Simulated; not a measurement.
Level of theory: DFT PBE, scalar-relativistic, plane waves, PAW. Settings: cutoff 420 eV, Γ-centred meshes spaced at most about 0.3 Å⁻¹, and about 0.25 Å⁻¹ or finer for metals (2π included), Gaussian smearing. No spin polarisation.

Each guess is relaxed in cell and atoms at zero pressure, on a coarse mesh first where it starts far from rest and then on a converged one. The steps can't lower the symmetry of the start, but it can rise. Energies are static (0 K, no zero-point motion).

Two unrelaxed guesses for Mg₃Te₂O:

A.

Space group P-3m1 (No. 164). a = 4.173 Å, b = 4.173 Å, c = 7.327 Å, α = 90.00°, β = 90.00°, γ = 120.00°
```json
{"atom": "Mg", "site": "2d", "symmetry": "3m.", "x": "0.6667", "y": "0.3333", "z": "0.8505"}
{"atom": "Mg", "site": "1a", "symmetry": "-3m.", "x": "0.0000", "y": "0.0000", "z": "0.0000"}
{"atom": "Te", "site": "2d", "symmetry": "3m.", "x": "0.6667", "y": "0.3333", "z": "0.1858"}
{"atom": "O", "site": "1b", "symmetry": "-3m.", "x": "0.0000", "y": "0.0000", "z": "0.5000"}
```

B.

Space group P-6m2 (No. 187). a = 4.243 Å, b = 4.243 Å, c = 7.929 Å, α = 90.00°, β = 90.00°, γ = 120.00°
| atom | site | symmetry | x | y | z |
| --- | --- | --- | --- | --- | --- |
| Mg | 1b | -6m2 | 0.0000 | 0.0000 | 0.5000 |
| Mg | 1c | -6m2 | 0.3333 | 0.6667 | 0.0000 |
| Mg | 1d | -6m2 | 0.3333 | 0.6667 | 0.5000 |
| Te | 2i | 3m. | 0.6667 | 0.3333 | 0.2481 |
| O | 1a | -6m2 | 0.0000 | 0.0000 | 0.0000 |

Problem. Which guess leads to the lower structure, and by how much?

Solution. A ends lower, by 0.69 eV/atom. A: P-3m1 at 18.4 Å³/atom → P-3m1 at 20.6 Å³/atom; B: P-6m2 at 20.6 Å³/atom → P-6m2 at 22.9 Å³/atom. Counting O or Te atoms around Mg (for each partner element, those within 1.25 times its shortest distance or 1.15 times the sum of covalent radii, where it is the nearest in units of that sum or under 1.3; a plus sign parts groups by distance over the sum of covalent radii; a slash parts the counts of unlike sites), the end of A has Mg 3+3/6 and the end of B has Mg 6/9. End of A. Conventional cell: a = 3.873 Å, c = 9.503 Å. Mg on a site of symmetry 3m has 3 O at 2.50 Å, 3 Te at 2.89 Å and 3 Mg at 3.15 Å; around Te lie 6 Mg at 2.87–2.89 Å; O is surrounded by 6 Mg at 2.50 Å; 1 more site not described. End of B. Conventional cell: a = 4.175 Å, c = 9.094 Å. Mg on its first site has 3 Mg at 2.41 Å and 6 Te at 3.06 Å; around Te lie 6 Mg at 3.06 Å; O has 3 Mg at 2.41 Å; 2 more sites not described.

Ends held by symmetry can be saddle points. Neither end is the lowest form computed: that has space group Cmcm (No. 63) and lies 0.41 eV/atom below the better end. Weakly bound directions are ill-defined at this level, which has no dispersion term (P-6m2), and this can change margins and order among such cells. These runs have no spin–orbit coupling, which can matter for Te. Some structure types and database cells were kept out of the candidates from the start, so a known form may be missing.
